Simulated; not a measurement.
A crystal relaxed with r2SCAN has space group P6_3mc (No. 186) and a = 4.759 Å, c = 5.831 Å.

| atom | site | x | y | z |
| --- | --- | --- | --- | --- |
| Xx | 2b | 0.3333 | 0.6667 | 0.9682 |
| Se | 2b | 0.3333 | 0.6667 | 0.4068 |

With r2SCAN the valence top lies at M–K (0.67 of the way from M) and the conduction bottom at K–Γ (0.73 of the way from K), 0.91 eV higher; the smallest vertical gap, at H, is 1.53 eV. HSE06 gives an indirect gap of 1.24 eV, from H to K–Γ (0.73 of the way from K); the least direct gap is 1.76 eV at H. The PBE gap is indirect, 0.84 eV (M–K (0.70 of the way from M) to K–Γ (0.70 of the way from K)), below the direct gap of 1.39 eV at H. Meshes: r2SCAN 6×6×4, HSE06 6×6×4, PBE 6×6×4.

Question: Which element is Xx?
A. Ge
B. Si
C. Sn
D. Pb

Answer: A. Xx is Ge: GeSe built on the wurtzite prototype. Around Ge lie 4 Se at 2.56–2.77 Å; around Se lie 4 Ge at 2.56–2.77 Å.

Spin-unpolarised throughout. Whether this structure exists isn't addressed.

Spin-orbit coupling is left out.

Where an edge lies off the special points, it is a point of the mesh or the k point where a search put PBE's edge or least direct gap, reused for the other functionals, whose own edges may lie a little apart; PBE's own value is read along its path and can be a few hundredths of an eV high.

The meshes of the hybrids are coarse, so their gaps aren't converged to the digits shown.

Time and hardware: 7 timed runs behind this (inputs of 4 atoms) needed 6.6 s to 6 min of wall time each (median 58 s), on 2 threads of Arm Neoverse V1. For example: PBE band structure, 13 s; r2SCAN single point, 14 s; r2SCAN relaxation, 58 s; PBE relaxation, 2.7 min; HSE06 single point, 6 min. Each time covers all that its run computed. The hosts were shared with other jobs. The program was a development build.
